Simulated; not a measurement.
# KI: a single point and what it writes

The system is KI, a database structure at a slightly changed volume. Wanted, at the geometry given: its forces and stress, its levels, and how its atoms share the electrons.

Computed, not measured: unnamed code, DFT, PBE, no spin polarisation, plane waves, PAW.

**What was measured.**

A printed reference work, monograph reports, for a bulk crystal of KI: band gap 6.32 eV.

The results are compared with them further down.

### Step 1. The structure

Symmetry: Fm-3m, No. 225, cubic system. Conventional cell: a = 7.136 Å, b = 7.136 Å, c = 7.136 Å, α = 90.00°, β = 90.00°, γ = 90.00°. K (site symmetry m-3m) has 6 I at 3.57 Å as nearest neighbours. I (site symmetry m-3m) has 6 K at 3.57 Å as nearest neighbours.

Structure file:

```
K I
1.0
     0.00000    3.56785    3.56785
     3.56785    0.00000    3.56785
     3.56785    3.56785    0.00000
K I
1 1
Direct
  0.00000 0.00000 0.00000
  0.50000 0.50000 0.50000
```

Its first density is an earlier solution for the same cell, read from a checkpoint.

### Step 2. Self-consistent run

Contents of input.yaml:

```yaml
crystal:
  lattice:
    - [0.0, 3.567846, 3.567846]
    - [3.567846, 0.0, 3.567846]
    - [3.567846, 3.567846, 0.0]
  atoms:
    - { symbol: K, position: [0.0, 0.0, 0.0] }
    - { symbol: I, position: [0.5, 0.5, 0.5] }
  symmetry: { tolerance: 0.0003 }
kpoints:
  mp_grid: { grid: [6, 6, 6], shift: [0, 0, 0] }
  band_path:
    path:
      - [0.0, 0.0, 0.0]
      - [0.5, 0.0, 0.5]
      - [0.625, 0.25, 0.625]
      - [0.375, 0.375, 0.75]
      - [0.0, 0.0, 0.0]
      - [0.5, 0.5, 0.5]
      - [0.5, 0.25, 0.75]
      - [0.5, 0.0, 0.5]
    npoints: 8
magnetization:
  spin_polarized: false
scf:
  occupations: { method: cold, width: 0.0323 }
  lower_state_search: "off"
  max_iter: 200
hamiltonian:
  pseudopotentials: { kind: paw }
  xc: pbe
basis:
  ecutwfc: 420
  fft_grid_basis: typed
output:
  forces: true
  stress: true
  eigenvalues: true
  bader: true
  populations: true
  elf: true
  write_potential: true
  volumetric_format: npy
  dos:
    e_range: [-12, 8]
    de: 0.05
    projected: { site_lists: { I: [I], K: [K] } }
checkpoint:
  read: saved_state
```

Log:

```text
Warning: checkpoint.read: basis.xc_grid differs: saved 1, current 2 (points along each axis for each point of the dense box; where the key is left out runs that use forces, runs that use the stress, dielectric runs by a finite field, finite-displacement phonons, runs of phonons.displacement_patterns under a GGA or a meta-GGA, phonons by method: dfpt, dielectric runs by the response, runs on support functions, runs on PAW files under a meta-GGA or a hybrid on one, runs at kind: all_electron or under a hybrid on a GGA, runs under a text's formulas of a gradient, and runs on PAW files that evaluate rPW86 or Becke's exchange or LYP's correlation can take a finer level, which can go by the root key accuracy; a number is taken as typed: the saved number, typed, holds this deck to the state's level, where the deck is accepted there); the SCF iterates at this deck's level from the saved density; a trajectory continued from that state goes on on another energy surface; basis.xc_grid: 1, typed and accepted, keeps it on the saved one
Warning: RAYON_NUM_THREADS=1 ignored (pool sized by the plan → 1); use --threads N
Engine: dft, aarch64-unknown-linux-gnu
Pseudopotentials: kind: paw
Pseudopotential: K, paw, valence charge 9, recommended cutoff 420 eV (normal), K.paw
Pseudopotential: I, paw, valence charge 17, recommended cutoff 420 eV (normal), I.paw
Functional definition: PBE
  parameter kappa = 0.804
  parameter beta = 0.06672455060314922
  exchange = pbe_x(kappa = kappa, mu = beta*pi^2/3)
  correlation = pbe_c(beta = beta)
Crystal: 2 atoms, lattice volume = 90.834 Å³
Basis set: ecut = 420 eV, 1807 PW (Γ), exchange–correlation on 72×72×72 points (8 copies of the dense FFT grid, shifted against one another)
Bands: 17, of which v1, the nominal top of the filled ones, is band 13 counted from 1 (12 counted from 0)
Symmetry: 48 space group operations
Space group: Fm-3m (ITA 225), of the structure as read, at distance tolerance 1.3e-3 Å
k-points: 16 of 216
Non-local potential: K, projectors of the file, l = 0: 3, l = 1: 2, l = 2: 2
Non-local potential: I, projectors of the file, l = 0: 2, l = 1: 2, l = 2: 2, l = 3: 2
PAW form: soft (Blöchl's): semilocal exchange-correlation on the pseudo side does not see the compensation charge
PAW one-centre angular grid: K, 110 points (default); XC on 64 Gauss nodes
PAW one-centre angular grid: I, 590 points (default); XC on 64 Gauss nodes
Initial density: read from a saved state, or passed on in memory by an earlier SCF of this step, an earlier step, the calling program or the single point that the run made first
Initial wavefunctions: pseudopotential atomic-orbital guess
Functional: x = pbe(κ = 0.804, μ = 0.2195149727645171), c = pbe(β = 0.06672455060314922)
iter 1 solved again at ethr=8.80e-7 eV; its pass at ethr=3.10e-3 eV (dr2=2.29e-4 eV) is discarded
SCF iter   1: F=—  HF=-9053.696388 eV  |F-HF|=—  |Δ(HF+E_count)|=         —  Δρ=1.66e-4  dr2=3.46e-5  ethr=8.80e-7  ⟨swp⟩=3.0  Hψ=2356  notcnv=0
preconditioner: auto → none  [insulator: Δε(μ)=3.901 eV  Ē_g=13.704 eV  σ=0.032 eV  W_gap=1.00  n_scr=14 (ndim 8)  ℏωp=14.6 eV  f_vac=0.149  D(μ)=0.00/eV (n_scr^D=0)  ε∞_Penn≈2.1]
SCF iter   2: F=—  HF=-9053.696469 eV  |F-HF|=—  |Δ(HF+E_count)|=   8.06e-5  S|Δr|=    0.00e0  Δρ=8.07e-5  dr2=5.71e-6  ethr=1.33e-7  ⟨swp⟩=2.5  Hψ=387  notcnv=0
SCF iter   3: F=—  HF=-9053.696503 eV  |F-HF|=—  |Δ(HF+E_count)|=   3.38e-5  S|Δr|=    0.00e0  Δρ=2.26e-5  dr2=4.86e-7  ethr=2.20e-8  ⟨swp⟩=2.1  Hψ=389  notcnv=0
SCF iter   4: F=-9053.696505 eV  HF=-9053.696505 eV  |F-HF|=3.39e-9  |Δ(HF+E_count)|=   2.28e-6  S|Δr|=    0.00e0  Δρ=5.17e-6  dr2=3.08e-8  ethr=3.85e-10  ⟨swp⟩=11.7  Hψ=2170  notcnv=0
SCF 1 converged in 4 iterations: F = -9053.696505 eV  dr2 = 3.08e-8
NSCF: frozen V_eff on 57 k-points
SCF converged after 4 iterations
Stability not checked: this state was not tested for a lower state beside it, because cold or Methfessel-Paxton smearing, or corrected tetrahedra, fill the levels in a way that the test cannot read (fill_not_monotonic; see scf.lower_state_search)
Free energy (F): -9053.696505 eV
Harris-Foulkes:  -9053.696505 eV  (|F-HF|=3.39e-9)
Internal energy: -9053.696505 eV  (E = F + TS)
E sigma→0 (E₀):  -9053.696505 eV
Fermi energy:    4.010457 eV
Step filling:    the computed levels leave a gap of 3.8992 eV = 120.7 smearing widths at the electron count; against every level under it full and every level over it empty, smearing changes F+E_penalty+E_count by +0.00e0 meV and its σ→0 estimate by +0.00e0 meV
--- Per-component energies (eV) ---
  E_band       = -527.445995
  E_kinetic    = 442.793305
  E_local      = -2865.066332  (includes V_loc(G=0)·N_el)
  E_nonlocal   = -77.434616
  E_hartree    = 1356.478707
  E_xc         = -263.345915
  E_vxc        = -293.610558  (∫ρ·V_xc dr)
  E_paw        = -5599.021441  (= ΣΔE_a)
  E_vpaw       = -447.077358  (= ΣTr[D̂ρ^β])
  E_aug_tail   = -0.000009  (compensation charges beyond the density's cutoff)
  E_ewald      = -2048.100204
  E_smearing   = -0.000000  (= −TS)
  E_closure    = 0.000000  (closes the sum)
  Σ components = -9053.696505   (vs F -9053.696505, Δ=0.00e0)
--- Forces (eV/Å), atoms counted from 1 ---
  atom   1  K     -0.00000000     0.00000000     0.00000000
  atom   2  I      0.00000000    -0.00000000     0.00000000
  max |Σ_I F_I| component: 4.37e-29 eV/Å
--- Stress (GPa, compression-positive) ---
        0.216623       0.000000       0.000000
       -0.000000       0.216623      -0.000000
        0.000000      -0.000000       0.216623
  P = ⅓ Tr σ = 0.2166 GPa (2.166 kbar)
--- Band table (eV; the first three rows and the last of 16) ---
  k-point 0: bands = ["-40.6777", "-40.6777", "-40.6751", "-40.6751", "-40.6751", "-26.5095", "-9.9941", "-9.9941", "-9.9941", "-8.4207", "2.0380", "2.0380", "2.0380", "5.9372", "8.5546", "8.5546", "8.5546"]
  k-point 1: bands = ["-40.6777", "-40.6777", "-40.6751", "-40.6751", "-40.6750", "-26.5091", "-10.0277", "-9.9946", "-9.9946", "-8.3583", "1.6428", "1.9544", "1.9544", "6.5443", "8.4650", "8.8368", "8.8368"]
  k-point 2: bands = ["-40.6777", "-40.6777", "-40.6750", "-40.6750", "-40.6750", "-26.5083", "-10.0889", "-9.9957", "-9.9957", "-8.2379", "1.0376", "1.7987", "1.7987", "7.3411", "8.9875", "9.5174", "9.5174"]
  k-point 15: bands = ["-40.6777", "-40.6776", "-40.6750", "-40.6750", "-40.6750", "-26.5073", "-10.0297", "-10.0277", "-10.0159", "-8.2532", "1.2095", "1.5042", "1.5251", "7.7278", "8.3569", "9.3960", "10.2514"]
--- Löwdin populations: 2 sites ---
  site symbol       q [e]
     0      K      8.3011
     1      I     17.6503
  spilling = 0.001868 (of n_electrons = 26.000000)
--- Bader charges: 2 sites ---
  site symbol  charge [e]  shift [e]
     0      K      0.8204     0.0000
     1      I     -0.8204     0.0000
  estimated error of the sums over rays = 7.6e-5 e
```

Run time: 11 s. Hardware: 1 thread of an Arm CPU, shared host; peak memory 0.33 GiB.

### Step 3. Forces and stress

All forces vanish by the symmetry of the sites.

Principal stresses (compression positive): 0.22, 0.22, 0.22 GPa; their mean, the pressure, is 0.22 GPa.

### Step 4. Band structure

bands.tsv at the labelled points (eV, zero at the valence-band top on the mesh):

| point | band 11 | band 12 | band 13 | band 14 | band 15 | band 16 |
| --- | --- | --- | --- | --- | --- | --- |
| Γ | 0.00 | 0.00 | 0.00 | 3.90 | 6.52 | 6.52 |
| X | -0.95 | -0.35 | -0.35 | 4.99 | 5.70 | 8.07 |
| U | -0.81 | -0.71 | -0.36 | 5.63 | 6.55 | 7.55 |
| K | -0.81 | -0.71 | -0.36 | 5.63 | 6.55 | 7.55 |
| Γ | 0.00 | 0.00 | 0.00 | 3.90 | 6.52 | 6.52 |
| L | -1.25 | -0.31 | -0.31 | 5.50 | 7.62 | 8.10 |
| W | -0.69 | -0.69 | -0.56 | 6.46 | 6.46 | 6.57 |
| X | -0.95 | -0.35 | -0.35 | 4.99 | 5.70 | 8.07 |

The same bands between the corners:

```
distance (1/Å)  band 13  band 14
          0.00     0.00     3.90
          0.22    -0.06     4.37
          0.44    -0.19     5.21
          0.66    -0.31     5.14
          0.88    -0.35     4.99
          0.96    -0.35     5.04
          1.04    -0.35     5.18
          1.11    -0.36     5.39
          1.19    -0.36     5.63
          1.33    -0.40     5.90
          1.46    -0.45     6.33
          1.60    -0.40     5.90
          1.73    -0.36     5.63
          1.96    -0.33     6.23
          2.20    -0.22     5.45
          2.43    -0.07     4.43
          2.67     0.00     3.90
          2.86    -0.05     4.27
          3.05    -0.16     4.99
          3.24    -0.27     5.39
          3.43    -0.31     5.50
          3.58    -0.32     5.65
          3.74    -0.36     6.01
          3.89    -0.45     6.33
          4.05    -0.56     6.46
          4.16    -0.53     5.86
          4.27    -0.46     5.39
          4.38    -0.38     5.09
          4.49    -0.35     4.99
```

### Step 5. Density of states

States per cell by energy window, from dos.tsv and pdos.tsv (tetrahedra; eV from the Fermi level):

| from | to | total | I p | K s |
| --- | --- | --- | --- | --- |
| -3.5 | -3.0 | 0.21 | 0.18 | 0.03 |
| -3.0 | -2.5 | 2.02 | 1.82 | 0.16 |
| -2.5 | -2.0 | 3.75 | 3.69 | 0.01 |
| -2.0 | -1.5 | 0.01 | 0.01 | 0.00 |
| -1.5 | -1.0 | 0.00 | 0.00 | 0.00 |
| -1.0 | -0.5 | 0.00 | 0.00 | 0.00 |
| -0.5 | 0.0 | 0.00 | 0.00 | 0.00 |
| 0.0 | 0.5 | 0.00 | 0.00 | 0.00 |
| 0.5 | 1.0 | 0.00 | 0.00 | 0.00 |
| 1.0 | 1.5 | 0.00 | 0.00 | 0.00 |
| 1.5 | 2.0 | 0.00 | 0.00 | 0.00 |
| 2.0 | 2.5 | 0.02 | 0.00 | 0.02 |

On the mesh the valence top lies at -1.97 eV and the conduction bottom at 1.93 eV on this scale.

### Step 6. Charges

By element, from the tables in the log (a charge is positive for electrons lost): Löwdin charges also hold the electrons that the projection spills.

| element | atoms | Bader charge (e) | Bader volume (Å³) | Löwdin charge (e) |
| --- | --- | --- | --- | --- |
| K | 1 | +0.82 | 24.2 | +0.70 |
| I | 1 | -0.82 | 65.6 | -0.65 |

### Step 7. Fields in real space

Maps in the plane spanned by b and c at height 0.500 along a (axes of the input's cell), one cell: b runs left to right (15 points from zero), c bottom to top (15 points), 60° apart. Near the nuclei they are pseudo-fields.

Valence density. Values in e/Å³, 15 rows by 15 columns:
```
 0.02  0.02  0.03  0.04  0.05  0.05  0.04  0.03  0.02  0.01  0.01  0.01  0.01  0.01  0.01
 0.02  0.03  0.06  0.09  0.11  0.12  0.10  0.07  0.04  0.03  0.01  0.01  0.01  0.01  0.01
 0.02  0.04  0.09  0.16  0.23  0.28  0.27  0.20  0.12  0.06  0.03  0.02  0.01  0.01  0.01
 0.02  0.05  0.11  0.23  0.42  0.60  0.65  0.52  0.32  0.17  0.08  0.03  0.02  0.01  0.01
 0.02  0.05  0.12  0.28  0.60  1.02  1.58  1.30  0.81  0.42  0.18  0.08  0.03  0.01  0.01
 0.02  0.04  0.10  0.27  0.65  1.58  6.83  9.02  3.72  0.93  0.42  0.17  0.06  0.03  0.01
 0.02  0.03  0.07  0.20  0.52  1.30  9.02 17.50 14.50  3.72  0.81  0.32  0.12  0.04  0.02
 0.02  0.02  0.04  0.12  0.32  0.81  3.72 14.50 17.50  9.02  1.30  0.52  0.20  0.07  0.03
 0.02  0.01  0.03  0.06  0.17  0.42  0.93  3.72  9.02  6.83  1.58  0.65  0.27  0.10  0.04
 0.02  0.01  0.01  0.03  0.08  0.18  0.42  0.81  1.30  1.58  1.02  0.60  0.28  0.12  0.05
 0.02  0.01  0.01  0.02  0.03  0.08  0.17  0.32  0.52  0.65  0.60  0.42  0.23  0.11  0.05
 0.02  0.01  0.01  0.01  0.02  0.03  0.06  0.12  0.20  0.27  0.28  0.23  0.16  0.09  0.04
 0.02  0.01  0.01  0.01  0.01  0.01  0.03  0.04  0.07  0.10  0.12  0.11  0.09  0.06  0.03
 0.02  0.01  0.01  0.01  0.01  0.01  0.01  0.02  0.03  0.04  0.05  0.05  0.04  0.03  0.02
 0.01  0.02  0.02  0.02  0.02  0.02  0.02  0.02  0.02  0.02  0.02  0.02  0.02  0.02  0.02
```

ELF. Ten even steps from '0' (0.01) to '9' (0.79):
```
013565420000000
036899875100000
158999999730000
169998899973000
159987778997300
048987435799710
027997341589950
005998514379972
001799753478984
100379987778995
100037999889996
100003799999985
000000157899863
000000002456531
000111000011100
```

Atoms within 0.2 Å of the plane, in fractions of b and c: I at (0.50, 0.50).

Scans along the contacts give these minima of the density:

| contact | length (Å) | minimum at (fraction) | density (e/Å³) | ELF |
| --- | --- | --- | --- | --- |
| K1–I2 | 3.568 | 0.45 | 0.061 | 0.05 |

```
fraction   K1–I2
     0.2    1.67
     0.3   0.297
     0.4  0.0688
     0.5   0.081
     0.6   0.209
     0.7   0.576
     0.8     1.8
```

(Smooth valence density in e/Å³ at fractions of each contact.)

### Step 8. Summary of results

| quantity | value |
| --- | --- |
| largest force | 0.000 eV/Å |
| pressure | 0.2 GPa |
| formation energy (elements from separate runs) | -1.50 eV/atom |
| gap (mesh and path) | 3.90 eV, direct |
| Bader charges | K +0.82, I -0.82 e |

What this shows: It is gapped: 3.90 eV, direct at the points sampled; within 0.7 eV of the edges the states project mainly on I p (98 %) below and K s (76 %) and I s (13 %) above. The run has no spin-orbit coupling, which matters for the gap with elements this heavy. K loses most charge (+0.82 e on average) and I gains most (-0.82 e). Set against separate runs on the elements (K bcc, solid I2 (Cmce)), it forms at -1.50 eV per atom, so it holds against falling apart into elements. At the density minimum between K and I (3.57 Å) the ELF is 0.05 and the density 0.06 e/Å³, a closed-shell (ionic or weak) contact.

A measured gap of KI is 6.32 eV (a printed reference work, monograph); the calculated 3.90 eV misses it by -38.3 %. The calculation is for zero temperature, without spin-orbit coupling, at a pressure of 0.2 GPa, and reads a Kohn-Sham gap on the points sampled.
